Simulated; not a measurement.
Level of theory: DFT PBE, scalar-relativistic, plane waves, PAW. Settings: cutoff 420 eV, Γ-centred meshes spaced at most about 0.3 Å⁻¹, and about 0.25 Å⁻¹ or finer for metals (2π included), Gaussian smearing. No spin polarisation.

Temperature and zero-point effects are left out.

Compare these two cells of Sc3BP4, each relaxed at this level.

1.

```yaml
crystal:
  lattice:
    - [3.76287, 0.00000, 0.00000]
    - [1.38851, 6.20379, 0.00000]
    - [1.28172, 2.01694, 6.19996]
  atoms:
    - { symbol: Sc, position: [0.78048, 0.42387, 0.79503] }
    - { symbol: Sc, position: [0.23392, 0.58404, 0.22897] }
    - { symbol: Sc, position: [0.02119, 0.98031, 0.51717] }
    - { symbol: B, position: [0.44561, 0.05745, 0.89417] }
    - { symbol: P, position: [0.39729, 0.24365, 0.59969] }
    - { symbol: P, position: [0.25538, 0.22141, 0.09424] }
    - { symbol: P, position: [0.76222, 0.76718, 0.93621] }
    - { symbol: P, position: [0.63508, 0.74198, 0.42402] }
```

2.

```yaml
crystal:
  lattice:
    - [0.00000, 5.44857, 3.80230]
    - [3.68726, 0.00000, 3.80230]
    - [3.68726, 5.44857, 0.00000]
  atoms:
    - { symbol: Sc, position: [0.45661, 0.45661, 0.04339] }
    - { symbol: Sc, position: [0.95661, 0.95661, 0.54339] }
    - { symbol: Sc, position: [0.21438, 0.21438, 0.78561] }
    - { symbol: B, position: [0.86875, 0.86875, 0.13125] }
    - { symbol: P, position: [0.45342, 0.96363, 0.03637] }
    - { symbol: P, position: [0.96363, 0.45342, 0.54658] }
    - { symbol: P, position: [0.71133, 0.17771, 0.28867] }
    - { symbol: P, position: [0.17771, 0.71133, 0.82229] }
```

Question: Which would you expect to be lower, and how large is the difference?

Answer: They are level within the accuracy (3 meV/atom apart, with cell 1 the lower in these runs). Cell 1 has space group P1 (No. 1), 18.1 Å³/atom and no gap on its mesh; cell 2 has Sc and B ordered on rock salt sites, space group Fmm2 (No. 42), 19.1 Å³/atom and no gap. The shortest distance is 1.90 Å (B–P) in cell 1 and 1.81 Å (B–P) in cell 2. In cell 1, around Sc on its first site lie 6 P at 2.64–2.74 Å, 1 B at 2.72 Å and 1 B at 3.03 Å; B is surrounded by 3 P at 1.90–1.93 Å, 1 Sc at 2.72 Å and 3 Sc at 3.03–3.24 Å; around P on its first site lie 1 B at 1.93 Å and 5 Sc at 2.65–2.74 Å; 5 more sites not described. In cell 2, Sc on a site of symmetry 2 is surrounded by 6 P at 2.64–2.73 Å; B has 2 P at 1.81 Å, 1 Sc at 2.63 Å and 2 P at 3.04 Å; P on its first site is surrounded by 5 Sc at 2.64–2.67 Å and 1 B at 3.04 Å; 2 more sites not described. Both come from invented guesses. The lowest form computed isn't among them: it has Sc and B ordered on rock salt sites, space group R3m (No. 160), 18.7 Å³/atom and lies 141 meV/atom below the best shown.

The k mesh leaves some 4 meV/atom of noise in the energy of each metallic cell. Cells relaxed within their symmetry can be saddle points. Some structure types and database cells were kept out of the candidates from the start, so a known form may be missing.
